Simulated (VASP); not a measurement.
# Cu2Te in VASP: relaxing the cell with several functionals, part 2 of 2

The system is Cu2Te (antifluorite), a generated structure that needn't be the ground state.

VASP 6.6.1, plane waves, PAW.

## Step 3: Relaxing with LDA

INCAR reads:

```
ENCUT = 600.000000
SIGMA = 0.020000
EDIFF = 1.00e-07
EDIFFG = -5.00e-03
GGA = CA
PREC = Accurate
IBRION = 2
ISIF = 3
ISMEAR = -1
NBANDS = 21
NELM = 120
NSW = 40
LASPH = .TRUE.
LCHARG = .FALSE.
LWAVE = .FALSE.
LREAL = .FALSE.
```

KPOINTS reads:

```
KPOINTS created by Atomic Simulation Environment
0
Gamma
6 6 6
0 0 0
```

POSCAR reads:

```
Te Cu
 1.0000000000000000
    -0.0000000000000000    3.0879294319803661    3.0879294319803661
     3.0879294319803661    0.0000000000000000    3.0879294319803661
     3.0879294319803661    3.0879294319803661    0.0000000000000000
 Te  Cu
   1   2
Cartesian
 -0.0000000000000000  0.0000000000000000 -0.0000000000000000
  1.5439647159901830  1.5439647159901830  1.5439647159901830
  4.6318941479705495  4.6318941479705495  4.6318941479705495
```

The run uses the recommended LDA PAW datasets (28 valence electrons a neutral cell).

Run with:

```
$ mpirun -np 1 vasp_std
```

The first run moved the cell so far that it was started again from its end, on a fresh basis. The second run's POSCAR:

```
Te Cu
 1.0000000000000000
     0.0000000000000000    2.9960765534689746    2.9960765534689746
     2.9960765534689746    0.0000000000000000    2.9960765534689746
     2.9960765534689746    2.9960765534689746   -0.0000000000000000
 Te  Cu
   1   2
Cartesian
  0.0000000000000000  0.0000000000000000  0.0000000000000000
  1.4980382767344871  1.4980382767344871  1.4980382767344873
  4.4941148302034621  4.4941148302034621  4.4941148302034639
```

The files below are the second run's.

Printed to the terminal (iteration lines stand in OSZICAR):

```text
POSCAR found type information on POSCAR TeCu
 POSCAR found :  2 types and       3 ions
 LDA part: xc-table for (Slater(with rela. corr.)+CA(PZ))
 , standard interpolation
 POSCAR, INCAR and KPOINTS ok, starting setup
 FFT: planning ... GRIDC
 FFT: planning ... GRID_SOFT
 FFT: planning ... GRID
 WAVECAR not read
 WARNING: random wavefunctions but no delay for mixing, default for NELMDL
 entering main loop
 curvature:   0.00 expect dE= 0.000E+00 dE for cont linesearch  0.000E+00
 search vector abs. value=  0.717E-06
 reached required accuracy - stopping structural energy minimisation
```

OSZICAR:

```text
N       E                     dE             d eps       ncg     rms          rms(c)
DAV:   1     0.194188494360E+03    0.19419E+03   -0.13125E+04   672   0.198E+03
DAV:   2     0.515722438213E-01   -0.19414E+03   -0.18689E+03   672   0.334E+02
DAV:   3    -0.135048955077E+02   -0.13556E+02   -0.13140E+02   821   0.110E+02
DAV:   4    -0.139153485522E+02   -0.41045E+00   -0.40962E+00   938   0.179E+01
DAV:   5    -0.139268944480E+02   -0.11546E-01   -0.11544E-01   964   0.260E+00    0.120E+01
DAV:   6    -0.136941787303E+02    0.23272E+00   -0.16878E+01   785   0.101E+02    0.729E+00
DAV:   7    -0.127415412158E+02    0.95264E+00   -0.40786E+00   800   0.563E+01    0.296E+00
DAV:   8    -0.127450684497E+02   -0.35272E-02   -0.21566E-01  1055   0.771E+00    0.113E+00
DAV:   9    -0.127303069381E+02    0.14762E-01   -0.45328E-02   818   0.542E+00    0.294E-01
DAV:  10    -0.127304628461E+02   -0.15591E-03   -0.18688E-03   955   0.490E-01    0.199E-01
DAV:  11    -0.127302702617E+02    0.19258E-03   -0.11759E-03   805   0.896E-01    0.472E-02
DAV:  12    -0.127302644270E+02    0.58347E-05   -0.93051E-05  1078   0.174E-01    0.295E-02
DAV:  13    -0.127302640310E+02    0.39599E-06   -0.31190E-06  1074   0.177E-02    0.158E-02
DAV:  14    -0.127302636994E+02    0.33160E-06   -0.12764E-06   906   0.271E-02    0.375E-03
DAV:  15    -0.127302637076E+02   -0.82141E-08   -0.91544E-08   492   0.237E-03
   1 F= -.12730264E+02 E0= -.12729848E+02  d E =-.127303E+02
```

Parts of OUTCAR:

```text
k-points           NKPTS =     16   k-points in BZ     NKDIM =     16   number of bands    NBANDS=     21

   NELECT =      28.0000    total number of electrons

   dimension x,y,z NGX =    36 NGY =   36 NGZ =   36
   dimension x,y,z NGXF=    72 NGYF=   72 NGZF=   72

  energy-cutoff  :      600.00
  volume of cell :       53.79
      direct lattice vectors                 reciprocal lattice vectors
     0.000000000  2.996076553  2.996076553    -0.166884921  0.166884921  0.166884921
     2.996076553  0.000000000  2.996076553     0.166884921 -0.166884921  0.166884921
     2.996076553  2.996076553  0.000000000     0.166884921  0.166884921 -0.166884921

 k-points in reciprocal lattice and weights: KPOINTS created by Atomic Simulation Env
   0.00000000  0.00000000  0.00000000       0.005
   0.16666667  0.00000000  0.00000000       0.037
   0.33333333  0.00000000  0.00000000       0.037
   0.50000000  0.00000000  0.00000000       0.019
   0.16666667  0.16666667  0.00000000       0.028
   0.33333333  0.16666667  0.00000000       0.111
   0.50000000  0.16666667  0.00000000       0.111
  -0.33333333  0.16666667  0.00000000       0.111
[... 8 more k-points ...]

 E-fermi :   8.1852

 k-point     1 :       0.0000    0.0000    0.0000
  band No.  band energies     occupation
      1      -6.0643      2.00000
      2       2.6735      2.00000
      3       2.6735      2.00000
      4       2.6735      2.00000
      5       3.9206      2.00000
      6       3.9206      2.00000
      7       4.9422      2.00000
      8       4.9422      2.00000
      9       4.9422      2.00000
     10       5.2972      2.00000
     11       5.2972      2.00000
     12       8.1416      1.79691
     13       8.2333      0.16509
     14       8.2333      0.16509
     15       8.2333      0.16509
     16      10.2404      0.00000
     17      10.2404      0.00000
     18      10.2404      0.00000
     19      12.5609      0.00000
     20      15.7769      0.00000
     21      15.7769      0.00000

 k-point     2 :       0.1667    0.0000    0.0000
  band No.  band energies     occupation
      1      -5.8441      2.00000
      2       2.2341      2.00000
      3       2.7231      2.00000
      4       2.7231      2.00000
      5       3.9871      2.00000
      6       3.9871      2.00000
      7       4.8384      2.00000
      8       4.8796      2.00000
      9       4.8796      2.00000
     10       5.1636      2.00000
     11       5.1636      2.00000
     12       6.3715      2.00000
     13       7.8063      2.00000
     14       7.8063      2.00000
     15       8.6676      0.00000
     16      10.9146      0.00000
     17      10.9146      0.00000
     18      11.0767      0.00000
     19      13.9093      0.00000
     20      14.7980      0.00000
     21      14.7980      0.00000

 k-point     3 :       0.3333    0.0000    0.0000
  band No.  band energies     occupation
      1      -5.3173      2.00000
      2       1.1742      2.00000
      3       2.8284      2.00000
      4       2.8284      2.00000
      5       4.1868      2.00000
      6       4.1868      2.00000
      7       4.6211      2.00000
      8       4.7085      2.00000
      9       4.7085      2.00000
     10       4.8626      2.00000
     11       4.8626      2.00000
     12       5.1212      2.00000
     13       7.3680      2.00000
     14       7.3680      2.00000
     15       8.3075      0.00440
     16      11.3677      0.00000
     17      11.3677      0.00000
     18      13.4097      0.00000
     19      13.7426      0.00000
     20      15.3721      0.00000
     21      15.3721      0.00000

[... the tables of k-points 4 to 16 left out ...]

  Total        0.0038539      0.0038539      0.0038539     -0.0000000      0.0000000      0.0000000
  in kB        0.1147962      0.1147962      0.1147962     -0.0000000      0.0000000      0.0000000
  external PRESSURE =       0.1147962 kB  Pullay stress =       0.0000000 kB

 POSITION                                       TOTAL-FORCE (eV/Angst)
 -----------------------------------------------------------------------------------
      0.00000      0.00000      0.00000         0.000000      0.000000      0.000000
      1.49804      1.49804      1.49804         0.000000     -0.000000      0.000000
      4.49411      4.49411      4.49411        -0.000000      0.000000     -0.000000
 -----------------------------------------------------------------------------------
    total drift:                                0.000000      0.000000      0.000000

  FREE ENERGIE OF THE ION-ELECTRON SYSTEM (eV)
  ---------------------------------------------------
  free  energy   TOTEN  =       -12.7302637076 eV

  energy  without entropy=      -12.7294323408  energy(sigma->0) =      -12.72984802
```

CONTCAR

```
Te Cu
   1.00000000000000
     0.0000000000000000    2.9960765534689746    2.9960765534689746
     2.9960765534689746    0.0000000000000000    2.9960765534689746
     2.9960765534689746    2.9960765534689746    0.0000000000000000
  Te              Cu
     1     2
Direct
     0.0000000000000000    0.0000000000000000    0.0000000000000000
     0.2500000000000000    0.2500000000000000    0.2500000000000000
     0.7500000000000000    0.7500000000000000    0.7500000000000000

  0.00000000E+00  0.00000000E+00  0.00000000E+00
  0.00000000E+00  0.00000000E+00  0.00000000E+00
  0.00000000E+00  0.00000000E+00  0.00000000E+00
```

Hardware: 1 MPI rank of Intel Xeon Platinum 8488C, shared host.

|  | before | after | change |
| --- | --- | --- | --- |
| a (Å) | 6.176 | 5.992 | -2.97 % |
| volume (Å³/atom) | 19.630 | 17.929 | -8.66 % |
| shortest distance (Å) | 2.674 | 2.595 | -2.97 % |
| space group | Fm-3m | Fm-3m | same |

## Step 4: The relaxed cells

This closing draws on all 2 parts.

| level | a (Å) | volume (Å³/atom) | space group | unnamed code: volume (Å³/atom) |
| --- | --- | --- | --- | --- |
| PBEsol | 6.061 | 18.559 | Fm-3m | 18.498 |
| LDA | 5.992 | 17.929 | Fm-3m | 17.872 |

What this shows: The PBEsol run changed the volume by -5.5 % from its own start of 19.63 Å³/atom. The volume spreads over 3.5 %, from LDA to PBEsol. The two programs differ by at most 0.33 % in volume, much less than the spread of the functionals. Each program uses its own PAW datasets and cutoff. VASP's cell holds 28 valence electrons and the unnamed code's 54. LDA means the Perdew–Zunger form in VASP and the Perdew–Wang form in the unnamed code.

Wall times with 3 atoms in the input: LDA relaxation, 32 s; PBEsol relaxation, 74 s. They ran on one MPI rank of Intel Xeon Platinum 8488C. The times give a sense of scale, and aren't a controlled comparison. The machines were shared, so the times are rough.
